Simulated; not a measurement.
# Structure search for LaH2Rh3

The calculation used an electronic-structure code, DFT PBE, scalar-relativistic, plane waves, PAW. All cells share a 420 eV cutoff and Γ-centred k meshes spaced at most about 0.3 Å⁻¹ (about 0.25 or finer for metals, 2π included). No spin polarisation.

Formation energies are uncorrected and refer to the elements' standard structures at the same level (H₂ as a molecule).

Temperature and zero-point effects are left out. Larger cells and other orderings weren't all tried, so the list isn't exhaustive. With hydrogen, zero-point motion can shift formation energies by some tens of meV/atom.

Invented guesses were relaxed alike, and ends that match in structure were merged. ΔE counts from the first row. Coordination counts H atoms around La and Rh (those within 1.25 times the shortest such distance or 1.15 times the sum of covalent radii; a plus sign parts nearer from farther groups; the shortest distance is added where it is long for a bond; a slash parts the counts of unlike sites).

```tsv
#	reached from	type and space group	atoms	Å³/atom	coordination	ΔE (meV/atom)	gap on mesh (eV)
1	random cell	R-3m (No. 166)	6	13.4	La 6, Rh 1/2	0	0.00
2	random cell	Cmm2 (No. 35)	6	16.2	La 4, Rh 2/4 from 2.9 Å	64	0.00
3	random cell	P-3m1 (No. 164)	6	15.5	La 6, Rh 1/6+6 from 3.4 Å	74	0.00
4	Hf2CuSb3 type (P-4m2), changed on relaxing	P4/mmm (No. 123)	6	13.0	La 4, Rh 2/4	94	0.00
```

The lowest: Space group R-3m (No. 166), trigonal, a = 4.677 Å, c = 12.716 Å. La has 2 Rh at 2.54 Å, 6 H at 2.72 Å, 6 Rh at 3.19 Å and 6 Rh at 3.43 Å; H is surrounded by 1 Rh at 1.79 Å, 1 Rh at 2.02 Å and 3 La at 2.72 Å; Rh on a site of symmetry -3m is surrounded by 2 H at 1.79 Å, 6 Rh at 2.73 Å and 6 La at 3.43 Å; Rh on a site of symmetry 3m has 1 H at 2.02 Å, 1 La at 2.54 Å, 6 Rh at 2.73–2.83 Å, 3 H at 3.03 Å and 3 La at 3.19 Å. Its energy over the elements is −0.29 eV/atom. It lies below the elements, which doesn't yet make it stable against other compounds or structures. An observed structure of this formula, if there is one, may be missing.

Space group R-3m:H (No. 166). a = 4.677 Å, b = 4.677 Å, c = 12.716 Å, α = 90.00°, β = 90.00°, γ = 120.00°
```tsv
atom	site	symmetry	x	y	z
La	3b	-3m	0.6667	0.3333	0.8333
H	6c	3m	0.3333	0.6667	0.8077
Rh	3a	-3m	0.0000	0.0000	0.0000
Rh	6c	3m	0.3333	0.6667	0.9666
```

The second: Space group Cmm2 (No. 35), orthorhombic, a = 4.632 Å, b = 7.977 Å, c = 5.262 Å. La is surrounded by 1 Rh at 2.47 Å, 4 H at 2.56 Å, 1 Rh at 2.79 Å and 6 Rh at 3.44–3.46 Å; around H lie 2 Rh at 1.73 Å, 2 H at 2.32 Å, 2 La at 2.56 Å and 2 Rh at 2.86 Å; around Rh on a site of symmetry m lie 2 H at 1.73 Å, 6 Rh at 2.60–2.75 Å and 3 La at 3.44–3.46 Å; Rh on a site of symmetry mm2 has 1 La at 2.47 Å, 6 Rh at 2.72–2.75 Å, 1 La at 2.79 Å and 4 H at 2.86 Å. Counting H atoms around La and Rh, the first has La 6, Rh 1/2 and the second has La 4, Rh 2/4 from 2.9 Å. Cells relaxed within their symmetry can be saddle points.

```xyz
6
Lattice="2.3159 -3.9884 0.0000 2.3159 3.9884 0.0000 0.0000 0.0000 5.2624" Properties=species:S:1:pos:R:3 pbc="T T T"
La    2.3159    0.0000    2.8115
H     1.1579   -1.9942    3.9162
H     1.1579    1.9942    3.9162
Rh    2.3159    2.6868    4.9971
Rh    2.3159   -2.6868    4.9971
Rh    2.3159    0.0000    0.3372
```

Some candidate types were left out of the draw beforehand, so a known form may be missing.
